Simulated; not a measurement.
## SmO: rattling a relaxed structure

The cell was reached from a generator's guess, though it ends in a space group that the part of the Crystallography Open Database at hand lists for this formula.

All numbers below come from DFT PBE, scalar-relativistic, plane waves, PAW, and for the lanthanide a 4f-in-core norm-conserving potential. Settings: cutoff 690 eV, Γ-centred mesh 16×16×16 on the computed 2-atom cell, Gaussian smearing of 0.10 eV; no spin polarisation.

The cell below (2 atoms, space group Fm-3m (No. 225)) is relaxed within its symmetry.

```
CELL_PARAMETERS angstrom
0.00000 2.47524 2.47524
2.47524 0.00000 2.47524
2.47524 2.47524 0.00000
ATOMIC_POSITIONS crystal
Sm 0.00000 0.00000 0.00000
O 0.50000 0.50000 0.50000
```

For the test a repeat of it with 4 atoms (edges 3.50, 3.50, 6.06 Å) was strained at random (σ = 1.5 % a component), the atoms were moved at random (σ = 0.15 Å), and all was relaxed again on a coarse 8×8×8 mesh (in the run’s order of axes) with 0.20 eV smearing, with no symmetry imposed.

An odd number of valence electrons (the lanthanide is held trivalent, its 4f shell in the core) allows no gap without spin; another valence of the lanthanide, a larger cell or a magnetic state could open one.

Task: Is the structure stable against such a distortion?

Result: It returns, within 1 meV/atom of the unmoved cell on that mesh and with the same symmetry when read at 0.1 Å (R-3m at 0.01 Å, so small strains and shifts remain). No instability shows in this cell; modes of other wave vectors, which need another repeat, aren't tested.

The lanthanide is trivalent by construction, without f bands, f moments or other valences.

Wall-clock times, where recorded: PBE single point (4 atoms), 7.1 s; PBE cell relaxation (2 atoms), 20 s. They ran on one thread of Intel Xeon Platinum 8488C (Sapphire Rapids). Launch command: `dft run input.yaml --threads 1 --pin off --max-ram 2816MiB --backend cpu --events-out ev --progress --plain --runs-dir out`. This isn't a like-for-like benchmark. The hosts were shared, so the times are rough. The program was a development build.
